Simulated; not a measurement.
All numbers below come from DFT PBE, scalar-relativistic, plane waves, PAW. All cells share a 420 eV cutoff and Γ-centred k meshes spaced at most about 0.3 Å⁻¹ (about 0.25 or finer for metals, 2π included). No spin polarisation.

These are static total energies at zero pressure.

Two forms of TiSi3N4 were relaxed alike.

A.

```cif
data_structure
_symmetry_space_group_name_H-M 'P4/mmm'
_symmetry_Int_Tables_number 123
_cell_length_a 2.9637
_cell_length_b 2.9637
_cell_length_c 8.4370
_cell_angle_alpha 90.000
_cell_angle_beta 90.000
_cell_angle_gamma 90.000
_cell_volume 74.11
loop_
_atom_site_label
_atom_site_type_symbol
_atom_site_symmetry_multiplicity
_atom_site_Wyckoff_symbol
_atom_site_fract_x
_atom_site_fract_y
_atom_site_fract_z
_atom_site_occupancy
Ti1 Ti 1 c 0.50000 0.50000 0.00000 1
Si1 Si 2 g 0.00000 0.00000 0.75774 1
Si2 Si 1 d 0.50000 0.50000 0.50000 1
N1 N 1 a 0.00000 0.00000 0.00000 1
N2 N 2 h 0.50000 0.50000 0.26594 1
N3 N 1 b 0.00000 0.00000 0.50000 1
```

B.

```cif
data_structure
_symmetry_space_group_name_H-M 'Pmmm'
_symmetry_Int_Tables_number 47
_cell_length_a 2.8018
_cell_length_b 4.2239
_cell_length_c 6.1334
_cell_angle_alpha 90.000
_cell_angle_beta 90.000
_cell_angle_gamma 90.000
_cell_volume 72.58
loop_
_atom_site_label
_atom_site_type_symbol
_atom_site_symmetry_multiplicity
_atom_site_Wyckoff_symbol
_atom_site_fract_x
_atom_site_fract_y
_atom_site_fract_z
_atom_site_occupancy
Ti1 Ti 1 f 0.50000 0.50000 0.00000 1
Si1 Si 2 q 0.00000 0.00000 0.75288 1
Si2 Si 1 h 0.50000 0.50000 0.50000 1
N1 N 2 r 0.00000 0.50000 0.70799 1
N2 N 1 b 0.50000 0.00000 0.00000 1
N3 N 1 d 0.50000 0.00000 0.50000 1
```

**Question.** Which form is favoured at zero pressure, and by what margin per atom?

**Answer.** B is lower, by 49 meV/atom. A has Ti and Si ordered on rock salt sites, space group P4/mmm (No. 123), 9.3 Å³/atom and no gap on its mesh; B has Ti and Si ordered on rock salt sites, space group Pmmm (No. 47), 9.1 Å³/atom and no gap. Counting N atoms around Si and Ti (those within 1.25 times the shortest such distance or 1.15 times the sum of covalent radii; a plus sign parts nearer from farther groups; a slash parts the counts of unlike sites), A has Ti 6, Si 6 and B has Ti 6, Si 4+2/6. Both come from invented guesses. The lowest form computed isn't among them: it has space group Pm (No. 6), 11.0 Å³/atom and lies 0.65 eV/atom below the best shown.

Cells relaxed within their symmetry can be saddle points. Some candidate types were left out of the draw beforehand, so a known form may be missing.
